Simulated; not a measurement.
Computed with DFT PBE, scalar-relativistic, plane waves, PAW. Cutoff 420 eV, Γ-centred meshes of about 0.25 Å⁻¹ or finer for metals and 0.3 Å⁻¹ for insulators (2π included), Gaussian smearing. No spin polarisation.

These are static total energies at zero pressure.

Two relaxed structures of Ga7As:

A.

```xyz
8
Lattice="4.4177 0.0000 0.0000 0.0000 4.4177 0.0000 0.0000 0.0000 7.9102" Properties=species:S:1:pos:R:3 pbc="T T T"
Ga    0.0000    0.0000    3.9551
Ga    2.2089    2.2089    3.9551
Ga    0.0000    2.2089    1.9602
Ga    2.2089    0.0000    1.9602
Ga    2.2089    2.2089    0.0000
Ga    0.0000    2.2089    5.9500
Ga    2.2089    0.0000    5.9500
As    0.0000    0.0000    0.0000
```

B.

```xyz
8
Lattice="5.9244 0.0000 0.0000 -2.9622 5.1307 0.0000 0.0000 0.0000 5.0571" Properties=species:S:1:pos:R:3 pbc="T T T"
Ga    2.9622    0.0049    0.0000
Ga    4.4390    2.5629    0.0000
Ga    1.4853    2.5629    0.0000
Ga   -1.4956    4.2839    2.5286
Ga    1.4956    4.2839    2.5286
Ga    0.0000    1.6935    2.5286
Ga    2.9622    1.7102    2.5286
As    0.0000    0.0000    0.0000
```

Question: Which form is favoured at zero pressure, and by what margin per atom?

Answer: They are level within the accuracy (5 meV/atom apart, with A the lower in these runs). A has Ga and As ordered on fcc sites, space group P4/mmm (No. 123), 19.3 Å³/atom and no gap on its mesh; B has Ga and As ordered on hcp sites, space group P-6m2 (No. 187), 19.2 Å³/atom and no gap. Even the lower one lies +0.05 eV/atom against the reference forms of the elements (uncorrected), so neither is stable at this level. In A, Ga on a site of symmetry 4/mmm has 12 Ga at 2.98–3.12 Å; around Ga on a second site of symmetry 4/mmm lie 12 Ga at 2.98–3.12 Å; As has 12 Ga at 2.95–3.12 Å; 2 more sites not described. In B, Ga on a site of symmetry mm2 is surrounded by 10 Ga at 2.95–3.06 Å and 2 As at 2.96 Å; around Ga on a second site of symmetry mm2 lie 10 Ga at 2.93–3.06 Å and 2 As at 3.04 Å; As has 12 Ga at 2.96–3.04 Å; 1 more site not described. Both come from trial cells of a structure search, whose lowest cell (Pm, 20.8 Å³/atom) lies 27 meV/atom below the lower of the two.

The k mesh leaves some 4 meV/atom of noise in the energy of each metallic cell. Cells relaxed within their symmetry can be saddle points. Some types were kept out of the candidates beforehand, so the set may lack a known form.

Of two of the runs behind this (PBE cell relaxation; inputs of 8 atoms), the shorter needed 52 s of wall time and the longer 4.6 min, on 1 to 4 threads of Arm Neoverse V2. Launch command of the longer: `dft run input.yaml --threads 1 --pin off --max-ram 2560MiB --backend cpu --events-out ev --progress --plain --runs-dir out`. The hosts were shared, and the program was a development build.
